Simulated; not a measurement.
Computed with DFT PBE, scalar-relativistic, plane waves, PAW, and for the lanthanide a 4f-in-core norm-conserving potential. All cells share a 690 eV cutoff and Γ-centred k meshes spaced at most about 0.3 Å⁻¹ (about 0.25 or finer for metals, 2π included). No spin polarisation.

These are static total energies at zero pressure.

Question: Which of these relaxed structures of TbGa2O3 is the lowest in energy?
A.

```xyz
6
Lattice="3.2023 0.0000 0.0000 0.0000 3.2023 0.0000 0.0000 0.0000 8.3846" Properties=species:S:1:pos:R:3 pbc="T T T"
Tb    1.6012    1.6012    4.1923
Ga    0.0000    0.0000    1.3118
Ga    0.0000    0.0000    7.0728
O     1.6012    1.6012    1.8655
O     1.6012    1.6012    6.5190
O     0.0000    0.0000    4.1923
```

B.

```xyz
6
Lattice="3.9807 0.0000 0.0000 -1.9903 3.4474 0.0000 0.0000 0.0000 6.4393" Properties=species:S:1:pos:R:3 pbc="T T T"
Tb    0.0000    0.0000    0.0000
Ga    1.9903    1.1491    2.6803
Ga    0.0000    2.2983    3.7590
O     1.9903    1.1491    0.7955
O     0.0000    2.2983    5.6438
O     0.0000    0.0000    3.2196
```

Answer: A. The other, B, lies 104 meV/atom higher. Forms: A P4/mmm; B P-3m1. Counting O atoms around Ga and Tb (those within 1.25 times the shortest such distance or 1.15 times the sum of covalent radii, 1.27 where that leaves under three; a plus sign parts nearer from farther groups; the shortest distance is added where it exceeds 1.18 times the sum of covalent radii): A has Tb 6, Ga 4+1 from 2.3 Å; B has Tb 6, Ga 1+3. Both come from invented guesses.

In P4/mmm, P-3m1 an odd number of valence electrons (the lanthanide is held trivalent, its 4f shell in the core) allows no gap without spin; another valence of the lanthanide, a larger cell or a magnetic state could open one. Cells relaxed within their symmetry can be saddle points. Some candidate types were left out of the draw beforehand, so a known form may be missing.

The lanthanide is trivalent by construction, without f bands, f moments or other valences.
